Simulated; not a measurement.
BP built on the zincblende prototype, relaxed with r2SCAN: the symmetry is F-43m (No. 216, cubic); conventional cell a = 4.537 Å, 11.67 Å³ an atom. B is surrounded by 4 P at 1.96 Å; P is surrounded by 4 B at 1.96 Å. The cell was then strained (x, y and z are the cube axes), with the atoms relaxed again; stress is positive in compression. Calculated for a static, non-magnetic cell.

- Uniaxial -1.0 % along z, other directions held: r2SCAN's stress changes by +3.65 GPa along the strain and +0.77 GPa across it.
- Isotropic -1.0 % on every length: the pressure changes by +5.41 GPa.
- Epitaxial strain of +1.0 % in the (001) plane: the free normal strain is -0.40 % and the in-plane stress changes by -3.91 GPa.
- In that film r2SCAN's threefold valence top at Γ splits as 1+2 from the top, by 0.143 eV.
- Uniaxial strain of -1.09 % along [111], atoms relaxed: the xy stress changes by +1.472 GPa.
- That strain splits the valence top at Γ by 0.095 eV (r2SCAN).

**Question.** Estimate C₁₁, C₁₂ and the bulk modulus from the uniaxial step.

**Answer.** With compression positive, C₁₁ ≈ −Δσ∥/ε = (-3.65)/(-0.0100) = 365 GPa and C₁₂ ≈ (-0.77)/(-0.0100) = 77 GPa; B = (C₁₁ + 2C₁₂)/3 = 173 GPa. A one-sided step carries third-order terms: it reads high by some per cent.

**Question.** What bulk modulus does the isotropic step give?

**Answer.** Δ ln V = 3 ln(0.9900) = -0.0302, so B ≈ −ΔP/Δ ln V = 179 GPa, against 173 GPa from C₁₁ and C₁₂; one-sided steps of finite size carry third-order terms.

**Question.** What do the film's normal strain and stress say about the elastic constants?

**Answer.** ε⊥/ε∥ = (-0.0040)/(+0.0100) = -0.40, which linear elasticity sets to −2C₁₂/C₁₁ = -0.42 from the uniaxial step. The biaxial modulus is M = −Δσ/ε∥ = 391 GPa (C₁₁ + C₁₂ − 2C₁₂²/C₁₁ = 410 GPa).

**Question.** How much elastic energy does the film store, with 11.67 Å³ an atom?

**Answer.** u = M ε∥² = −Δσ ε∥ = +3.91 × (+0.0100) = 0.0391 GPa, and 1 GPa Å³ is 6.2415 meV: 2.85 meV an atom. The total energies of the two runs differ by 2.90 meV an atom.

**Question.** Extract the shear deformation potential b.

**Answer.** Without spin-orbit coupling the splitting is 3|b| |ε_zz − ε_xx| = 3|b| × 0.0140, so |b| = 0.143/0.0420 = 3.40 eV.

**Question.** Estimate C₄₄.

**Answer.** A strain ε along [111] has ε_xy = ε/3 = -0.00363, an engineering shear of 2ε/3, so C₄₄ ≈ −Δσ_xy/(2ε/3) = 203 GPa, atoms relaxed.

**Question.** Extract the deformation potential d.

**Answer.** Without spin-orbit coupling the splitting is 3√3 |d| ε_xy = √3 |d| |ε|, so |d| = 0.095/(1.732 × 0.0109) = 5.03 eV.

Where an edge lies off the special points, it is a point of the mesh or the k point where a search put PBE's edge or least direct gap, reused for the other functionals, whose own edges may lie a little apart.

Cost: 5 timed runs behind this (r2SCAN single point; inputs of 2 atoms) took 1.2 to 7.6 s of wall time each (median 1.9 s), on 2 to 4 threads of AMD EPYC 7R13 (Zen 3), where recorded. Launch command of the longest: `dft run input.yaml --threads 2 --pin off --max-ram 2211MiB --backend cpu --events-out ev --progress --plain --runs-dir out`. Some hosts were shared, and the program was a development build.
